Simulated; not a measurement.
The calculation used DFT PBE, scalar-relativistic, plane waves, PAW. All cells share a 420 eV cutoff and Γ-centred k meshes spaced at most about 0.3 Å⁻¹ (about 0.25 or finer for metals, 2π included). No spin polarisation.

Each guess is relaxed in cell and atoms at zero pressure, on a coarse mesh first where it starts far from rest and then on a converged one. The steps can't lower the symmetry of the start, but it can rise. Energies are static (0 K, no zero-point motion).

Two unrelaxed guesses for SiTe5:

A.

Space group P6/mmm (No. 191). a = 4.670 Å, b = 4.670 Å, c = 10.088 Å, α = 90.00°, β = 90.00°, γ = 120.00°
| atom | site | symmetry | x | y | z |
| --- | --- | --- | --- | --- | --- |
| Si | 1b | 6/mmm | 0.0000 | 0.0000 | 0.5000 |
| Te | 4h | 3m. | 0.3333 | 0.6667 | 0.1451 |
| Te | 1a | 6/mmm | 0.0000 | 0.0000 | 0.0000 |

B.

Space group P6/mmm (No. 191). a = 6.473 Å, b = 6.473 Å, c = 5.328 Å, α = 90.00°, β = 90.00°, γ = 120.00°
```
atom  site  symmetry       x       y       z
  Si    1a     6/mmm  0.0000  0.0000  0.0000
  Te    2c      -6m2  0.3333  0.6667  0.0000
  Te    3g       mmm  0.5000  0.0000  0.5000
```

Problem. Do they relax into the same structure? If not, which is lower?

Solution. No. A ends lower, by 281 meV/atom. A: P6/mmm at 31.8 Å³/atom → P6/mmm at 28.1 Å³/atom; B: P6/mmm at 32.2 Å³/atom → P6/mmm (CaCu5 type) at 31.5 Å³/atom. Counting Te atoms around Si (those within 1.25 times the shortest such distance or 1.15 times the sum of covalent radii, 1.27 where that leaves under three; a plus sign parts nearer from farther groups; the shortest distance is added where it exceeds 1.18 times the sum of covalent radii), the end of A has Si 2+12 from 3.2 Å and the end of B has Si 6+12 from 3.6 Å. The end of A holds Te–Te pairs (shortest 2.85 Å); in the end of B the shortest Te–Te distance is 3.08 Å, near bonding range too. End of A. Conventional cell: a = 5.552 Å, c = 6.317 Å. Si has 2 Te at 3.16 Å and 12 Te at 3.51 Å; around Te on a site of symmetry 3m lie 1 Te at 2.85 Å, 3 Te at 3.21 Å, 1 Te at 3.46 Å, 3 Si at 3.51 Å and 3 Te at 3.64 Å; around Te on a site of symmetry 6/mmm lie 2 Si at 3.16 Å and 12 Te at 3.64 Å. End of B. Conventional cell: a = 6.162 Å, c = 5.743 Å. Si is surrounded by 6 Te at 3.56 Å (long against covalent radii, as for large ions); around Te on a site of symmetry -6m2 lie 9 Te at 3.38–3.56 Å and 3 Si at 3.56 Å; around Te on a site of symmetry mmm lie 4 Te at 3.08 Å and 4 Te at 3.38 Å.

Ends held by symmetry can be saddle points. Neither end is the lowest form computed: that has space group P-6m2 (No. 187) and lies 230 meV/atom below the better end. Even the lowest of the cells shown lies +0.47 eV/atom against the elements. These runs have no spin–orbit coupling, which can matter for Te. Some types were kept out of the candidates beforehand, so the set may lack a known form.
